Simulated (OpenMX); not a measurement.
# BiS (R-3m) in OpenMX: a series of runs

Runs on BiS. Level: PBE. Tasks: single point.

Program: OpenMX 3.8.5. These are calculated values, not measurements. Logs are shortened: lines on timing, memory, paths and dates and some standing lists are left out, and cuts for length are marked.

### 1 Starting point

Symmetry: R-3m, No. 166, trigonal system. The conventional cell has a = 4.274 Å, b = 4.274 Å, c = 10.640 Å, α = 90.00°, β = 90.00°, γ = 120.00°. Bi (site symmetry -3m) is surrounded by 6 S at 3.04 Å. S (site symmetry -3m) has 6 Bi at 3.04 Å as nearest neighbours.

The cell was built by a generator and needn't be a form met in nature.

### 2 Single point, PBE

BiS.dat reads:

```
System.CurrrentDirectory             ./
System.Name                          BiS
DATA.PATH                            ./DFT_DATA13
level.of.stdout                      1
level.of.fileout                     0
Species.Number                       2
<Definition.of.Atomic.Species
  Bi  Bi8.0-s3p2d2f1         Bi_PBE13
  S   S7.0-s2p2d1f1          S_PBE13
Definition.of.Atomic.Species>

Atoms.Number                         2
Atoms.SpeciesAndCoordinates.Unit     FRAC
<Atoms.SpeciesAndCoordinates
    1  Bi    0.0000000000    0.0000000000    0.0000000000   7.500  7.500
    2  S     0.5000000000    0.5000000000    0.5000000000   3.000  3.000
Atoms.SpeciesAndCoordinates>

Atoms.UnitVectors.Unit               Ang
<Atoms.UnitVectors
     2.1370276171    1.2338134654    3.5465518083
    -2.1370276171    1.2338134654    3.5465518083
     0.0000000000   -2.4676269409    3.5465518083
Atoms.UnitVectors>

scf.XcType                           GGA-PBE
scf.SpinPolarization                 off
scf.ElectronicTemperature            580.226
scf.energycutoff                     500.0
scf.maxIter                          100
scf.EigenvalueSolver                 band
scf.Kgrid                            7 7 7
scf.Mixing.Type                      rmm-diisk
scf.Init.Mixing.Weight               0.05
scf.Min.Mixing.Weight                0.001
scf.Max.Mixing.Weight                0.3
scf.Mixing.History                   25
scf.Mixing.StartPulay                8
scf.criterion                        1.0e-8
scf.stress.tensor                    on
MD.Type                              nomd
```

Potentials or basis: OpenMX 2013 PBE set, Bi8.0-s3p2d2f1, S7.0-s2p2d1f1, grid cutoff 500 Ry.

Started as:

```console
> openmx BiS.dat -nt 1 > BiS.std
```

BiS.out:

```text
Required cutoff energy (Ryd) for 3D-grids = 500.0000
      Used cutoff energy (Ryd) for 3D-grids = 521.0262, 521.0262, 521.0262
  Num. of grids of a-, b-, and c-axes = 48, 48, 48

  Num.Grid1.    48
  Num.Grid2.    48
  Num.Grid3.    48

  Cell_Volume =    378.628854583138 (Bohr^3)
  GridVol     =      0.003423655007 (Bohr^3)
  Cell vectors (bohr) of the grid cell (gtv)
    gtv_a =  0.084133263049,  0.048574361888,  0.139625231708
    gtv_b = -0.084133263049,  0.048574361888,  0.139625231708
    gtv_c =  0.000000000000, -0.097148724174,  0.139625231708
    |gtv_a| =  0.170097266038
    |gtv_b| =  0.170097266038
    |gtv_c| =  0.170097266110

***********************************************************

***********************************************************
                  SCF history at MD= 1
***********************************************************

   SCF=   1  NormRD=  1.000000000000  Uele= -13.841097332522
   SCF=   2  NormRD=  0.811267144984  Uele= -13.878505215818
   SCF=   3  NormRD=  0.529352786493  Uele= -13.966437884106
   SCF=   4  NormRD=  0.258097880061  Uele= -14.082730913748
   SCF=   5  NormRD=  0.169514926875  Uele= -14.158078311987
   SCF=   6  NormRD=  0.117653460584  Uele= -14.197122663203
   SCF=   7  NormRD=  0.081286221297  Uele= -14.219881273959
   SCF=   8  NormRD=  0.056416467236  Uele= -14.233490811059
   SCF=   9  NormRD=  0.002609897210  Uele= -14.255077148407
   SCF=  10  NormRD=  0.000783200839  Uele= -14.253375314122
   SCF=  11  NormRD=  0.000116676437  Uele= -14.253242428912
   SCF=  12  NormRD=  0.000005347245  Uele= -14.253236989228
   SCF=  13  NormRD=  0.000001228306  Uele= -14.253234539393
   SCF=  14  NormRD=  0.000000088647  Uele= -14.253234115457
   SCF=  15  NormRD=  0.000000003875  Uele= -14.253234193246
   SCF=  16  NormRD=  0.000000000373  Uele= -14.253234194397

***********************************************************
        Total energy (Hartree) at MD = 1
***********************************************************

  Uele.        -14.253234194397

  Ukin.         43.076693035042
  UH0.        -865.097460407764
  UH1.           0.009351557777
  Una.         -37.664013631906
  Unl.          -4.316298035673
  Uxc0.         -8.927374769417
  Uxc1.         -8.927374769417
  Ucore.       795.368746194375
  Uhub.          0.000000000000
  Ucs.           0.000000000000
  Uzs.           0.000000000000
  Uzo.           0.000000000000
  Uef.           0.000000000000
  UvdW           0.000000000000
  Utot.        -86.477730826983

  Note:
[... 19 lines left out ...]
  (see also PRB 72, 045121(2005) for the energy contributions)

  Chemical potential (Hartree)      -0.150067258931

***********************************************************
           Eigenvalues (Hartree) of SCF KS-eq.
***********************************************************

   Chemical Potential (Hatree) =  -0.15006725893148
   Number of States            =  20.99999999999999
   Eigenvalues
              Up-spin           Down-spin

   kloop=0
   k1=  -0.42857 k2=  -0.42857 k3=  -0.42857

    1   -1.00335777378800  -1.00335777378800
    2   -1.00335135122197  -1.00335135122197
    3   -1.00335133813398  -1.00335133813398
    4   -1.00248278103428  -1.00248278103428
    5   -1.00248275690520  -1.00248275690520
    6   -0.63658241948107  -0.63658241948107
[... 11 lines left out ...]
   18    0.26986187668427   0.26986187668427
   19    0.26986338887784   0.26986338887784
   [... 27 higher levels ...]

   kloop=1
   k1=  -0.42857 k2=  -0.42857 k3=  -0.28571

    1   -1.00343297888728  -1.00343297888728
    2   -1.00330235332690  -1.00330235332690
    3   -1.00316337419452  -1.00316337419452
    4   -1.00262366596150  -1.00262366596150
    5   -1.00244316858639  -1.00244316858639
    6   -0.64013552698254  -0.64013552698254
[... 11 lines left out ...]
   18    0.24282256907250   0.24282256907250
   19    0.31400688257299   0.31400688257299
   [... 27 higher levels ...]

   [... 169 further k-points ...]

   kloop=171
   k1=   0.00000 k2=  -0.00000 k3=   0.00000

    1   -1.00337615470617  -1.00337615470617
    2   -1.00301489866575  -1.00301489866575
    3   -1.00301489470167  -1.00301489470167
    4   -1.00285649370062  -1.00285649370062
    5   -1.00285646253158  -1.00285646253158
    6   -0.68411337663508  -0.68411337663508
[... 11 lines left out ...]
   18    0.13481697654358   0.13481697654358
   19    0.13481698795198   0.13481698795198
   [... 27 higher levels ...]

***********************************************************
                   Mulliken populations
***********************************************************

  Total spin moment (muB)   0.000000000

                    Up spin      Down spin     Sum           Diff
      1   Bi      7.424627416  7.424627416  14.849254832   0.000000000
      2    S      3.075372584  3.075372584   6.150745168   0.000000000

 Sum of MulP: up   =    10.50000 down          =    10.50000
              total=    21.00000 ideal(neutral)=    21.00000

  Decomposed Mulliken populations

    1   Bi          Up spin      Down spin     Sum           Diff
            multiple
  s           0    0.968633296  0.968633296   1.937266591   0.000000000
   sum over m      0.968633296  0.968633296   1.937266591   0.000000000
  s           1    0.047518243  0.047518243   0.095036486   0.000000000
   sum over m      0.047518243  0.047518243   0.095036486   0.000000000
  s           2   -0.008192187 -0.008192187  -0.016384373   0.000000000
   sum over m     -0.008192187 -0.008192187  -0.016384373   0.000000000
   sum over m+mul  1.007959352  1.007959352   2.015918704   0.000000000
  px          0    0.357645094  0.357645094   0.715290188   0.000000000
  py          0    0.357644581  0.357644581   0.715289163   0.000000000
  pz          0    0.354641337  0.354641337   0.709282673   0.000000000
   sum over m      1.069931012  1.069931012   2.139862024   0.000000000
  px          1   -0.003837011 -0.003837011  -0.007674021   0.000000000
  py          1   -0.003837045 -0.003837045  -0.007674091   0.000000000
  pz          1   -0.002992491 -0.002992491  -0.005984983   0.000000000
   sum over m     -0.010666547 -0.010666547  -0.021333095   0.000000000
   sum over m+mul  1.059264465  1.059264465   2.118528929   0.000000000
  d3z^2-r^2   0    0.999343562  0.999343562   1.998687124   0.000000000
  dx^2-y^2    0    0.999259516  0.999259516   1.998519032   0.000000000
  dxy         0    0.999259514  0.999259514   1.998519028   0.000000000
  dxz         0    0.999154983  0.999154983   1.998309967   0.000000000
  dyz         0    0.999154982  0.999154982   1.998309964   0.000000000
   sum over m      4.996172557  4.996172557   9.992345114   0.000000000
  d3z^2-r^2   1    0.046249365  0.046249365   0.092498730   0.000000000
  dx^2-y^2    1    0.049268733  0.049268733   0.098537466   0.000000000
  dxy         1    0.049268744  0.049268744   0.098537488   0.000000000
  dxz         1    0.053276279  0.053276279   0.106552557   0.000000000
  dyz         1    0.053276269  0.053276269   0.106552537   0.000000000
   sum over m      0.251339389  0.251339389   0.502678779   0.000000000
   sum over m+mul  5.247511947  5.247511947  10.495023893   0.000000000
  f5z^2-3r^2  0    0.007635094  0.007635094   0.015270188   0.000000000
  f5xz^2-xr^2 0    0.019889911  0.019889911   0.039779822   0.000000000
  f5yz^2-yr^2 0    0.019889891  0.019889891   0.039779783   0.000000000
  fzx^2-zy^2  0    0.016237418  0.016237418   0.032474836   0.000000000
  fxyz        0    0.016237122  0.016237122   0.032474244   0.000000000
  fx^3-3*xy^2 0    0.021808017  0.021808017   0.043616034   0.000000000
  f3yx^2-y^3  0    0.008194199  0.008194199   0.016388399   0.000000000
   sum over m      0.109891653  0.109891653   0.219783306   0.000000000
   sum over m+mul  0.109891653  0.109891653   0.219783306   0.000000000

    2    S          Up spin      Down spin     Sum           Diff
            multiple
  s           0    0.936434650  0.936434650   1.872869301   0.000000000
   sum over m      0.936434650  0.936434650   1.872869301   0.000000000
  s           1    0.010060846  0.010060846   0.020121692   0.000000000
   sum over m      0.010060846  0.010060846   0.020121692   0.000000000
   sum over m+mul  0.946495496  0.946495496   1.892990993   0.000000000
  px          0    0.696870494  0.696870494   1.393740988   0.000000000
  py          0    0.696870516  0.696870516   1.393741031   0.000000000
  pz          0    0.692756497  0.692756497   1.385512994   0.000000000
   sum over m      2.086497507  2.086497507   4.172995014   0.000000000
  px          1   -0.003672604 -0.003672604  -0.007345208   0.000000000
  py          1   -0.003672642 -0.003672642  -0.007345284   0.000000000
  pz          1   -0.003863891 -0.003863891  -0.007727782   0.000000000
   sum over m     -0.011209137 -0.011209137  -0.022418274   0.000000000
   sum over m+mul  2.075288370  2.075288370   4.150576740   0.000000000
  d3z^2-r^2   0    0.006550046  0.006550046   0.013100092   0.000000000
  dx^2-y^2    0    0.010703622  0.010703622   0.021407245   0.000000000
  dxy         0    0.010703619  0.010703619   0.021407238   0.000000000
  dxz         0    0.015872656  0.015872656   0.031745313   0.000000000
  dyz         0    0.015872688  0.015872688   0.031745376   0.000000000
   sum over m      0.059702632  0.059702632   0.119405263   0.000000000
   sum over m+mul  0.059702632  0.059702632   0.119405263   0.000000000
  f5z^2-3r^2  0    0.000375985  0.000375985   0.000751970   0.000000000
  f5xz^2-xr^2 0   -0.002057265 -0.002057265  -0.004114531   0.000000000
  f5yz^2-yr^2 0   -0.002057294 -0.002057294  -0.004114589   0.000000000
  fzx^2-zy^2  0   -0.000007038 -0.000007038  -0.000014077   0.000000000
  fxyz        0   -0.000007173 -0.000007173  -0.000014345   0.000000000
  fx^3-3*xy^2 0   -0.002709323 -0.002709323  -0.005418647   0.000000000
  f3yx^2-y^3  0    0.000348195  0.000348195   0.000696391   0.000000000
   sum over m     -0.006113914 -0.006113914  -0.012227827   0.000000000
   sum over m+mul -0.006113914 -0.006113914  -0.012227827   0.000000000

***********************************************************
       xyz-coordinates (Ang) and forces (Hartree/Bohr)
***********************************************************

<coordinates.forces
  2
    1    Bi     0.00000   0.00000   0.00000   0.000000000037  0.000000000000 -0.000000000000
    2     S     0.00000  -0.00000   5.31983  -0.000000000038 -0.000000000000  0.000000000000
coordinates.forces>

***********************************************************
       Fractional coordinates of the final structure
***********************************************************

     1     Bi     0.00000000000000   0.00000000000000   0.00000000000000
     2      S     0.50000000000000   0.50000000000000   0.50000000000000
```

Wall time 2.9 min (1 thread of Intel Xeon 6975P-C (Granite Rapids), shared host); peak memory 1.3 GiB.

What came out:

```yaml
Free_energy: -2353.1985 eV
Pressure: -2.5 GPa
Band_gap_on_the_k_mesh: none (metal or under the smearing width)
Mulliken_charges: Bi +0.15; S -0.15 e
```

Caveat: the basis has few d functions beyond the semicore shells, which can make volumes several per cent too large; Mulliken charges move with the basis; spin-orbit coupling is left out, which moves the levels of the heavy elements; the basis of atomic orbitals isn't converged, which shifts pressures, moduli and gaps.

### 3 Single point, PBE

This run uses another cell than the first one, of 29.13 Å³/atom, 1.038 times its volume.

BiS.dat: that of step 2 with these lines changed.

```diff
@@ -20,5 +20,5 @@
 <Atoms.UnitVectors
-     2.1370276171    1.2338134654    3.5465518083
-    -2.1370276171    1.2338134654    3.5465518083
-     0.0000000000   -2.4676269409    3.5465518083
+     2.1640814716    1.2494330155    3.5914496355
+    -2.1640814716    1.2494330155    3.5914496355
+     0.0000000000   -2.4988660412    3.5914496355
 Atoms.UnitVectors>
```

Potentials or basis: OpenMX 2013 PBE set, Bi8.0-s3p2d2f1, S7.0-s2p2d1f1, grid cutoff 500 Ry.

Started as:

```console
> openmx BiS.dat -nt 1 > BiS.std
```

Run time: 2.4 min. Hardware: 1 thread of Intel Xeon 6975P-C (Granite Rapids), shared host; peak memory 1.2 GiB.

It converged, with:

```yaml
Free_energy: -2353.1530 eV
Pressure: -4.2 GPa
Band_gap_on_the_k_mesh: none (metal or under the smearing width)
Mulliken_charges: Bi +0.16; S -0.16 e
```

Levels at points of the mesh, in eV from the Fermi level:
```csv
k point,band 7,band 8,band 9,band 10,band 11,band 12,band 13,band 14
"(0.00, 0.00, 0.00)",-9.06,-3.04,-2.93,-2.93,2.33,2.33,2.36,5.55
```

Caveat: the basis has few d functions beyond the semicore shells, which can make volumes several per cent too large; Mulliken charges move with the basis; spin-orbit coupling is left out, which moves the levels of the heavy elements; the basis of atomic orbitals isn't converged, which shifts pressures, moduli and gaps.
